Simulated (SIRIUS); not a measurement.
A run of SIRIUS 7.10.0 is set up as follows.

sirius.json

```json
{
  "control": {
    "processing_unit": "cpu",
    "verbosity": 2,
    "num_bands_to_print": 32,
    "print_forces": true,
    "print_stress": true
  },
  "parameters": {
    "electronic_structure_method": "pseudopotential",
    "xc_functionals": ["XC_GGA_X_PBE_SOL", "XC_GGA_C_PBE_SOL"],
    "gk_cutoff": 9.2,
    "pw_cutoff": 18.4,
    "ngridk": [7, 7, 7],
    "shiftk": [0, 0, 0],
    "smearing": "fermi_dirac",
    "smearing_width": 0.0018374661,
    "num_bands": 32,
    "num_mag_dims": 0,
    "num_dft_iter": 100,
    "energy_tol": 1e-08,
    "density_tol": 1e-06,
    "hubbard_correction": true
  },
  "iterative_solver": {
    "type": "davidson",
    "min_tolerance": 1e-09,
    "tolerance_scale": [0.1, 0.25]
  },
  "mixer": {
    "type": "anderson",
    "beta": 0.7,
    "max_history": 8
  },
  "settings": {
    "tol_ne": 1e-10,
    "pseudo_grid_cutoff": 6.5
  },
  "unit_cell": {
    "lattice_vectors": [
      [0.0, 0.707106781187, 0.707106781187],
      [0.707106781187, 0.0, 0.707106781187],
      [0.707106781187, 0.707106781187, 0.0]
    ],
    "lattice_vectors_scale": 8.1970995265,
    "atom_coordinate_units": "lattice",
    "atom_types": ["Mo", "As"],
    "atom_files": {
      "As": "As.json",
      "Mo": "Mo.json"
    },
    "atoms": {
      "Mo": [
        [0.0, 0.0, 0.0]
      ],
      "As": [
        [0.25, 0.25, 0.25],
        [0.75, 0.75, 0.75]
      ]
    }
  },
  "hubbard": {
    "simplified": true,
    "hubbard_subspace_method": "full_orthogonalization",
    "local": [
      {
        "atom_type": "Mo",
        "n": 4,
        "l": 2,
        "U": 0.14699729,
        "J": 0.0,
        "total_initial_occupancy": 4
      }
    ]
  }
}
```

Potentials or basis: PseudoDojo 0.4.1 PBE standard (scalar relativistic).

Run with:

```bash
$ upf_to_json As.upf
$ upf_to_json Mo.upf
$ # the labels of the atomic orbitals (3D, 4S, ...) are then added to the .json files where the converter dropped them
$ OMP_NUM_THREADS=1 sirius.scf --input=sirius.json --output=out.json --task=0
```

(1) Estimate the pressure.

(2) What does it give for the band gap on the k mesh?

Answers

(1) -5.1 GPa.

(2) none (metal or under the smearing width).

Caveat: the potentials were made for another functional, which shifts forces and pressure; U without spin polarisation on a metal has little footing; the U is typed as a test and isn't derived for this compound.

Time and hardware: the PBEsol+U single point behind this (3 atoms in its input) needed 3 min on one thread of Arm Neoverse V1. The host was shared with other jobs.
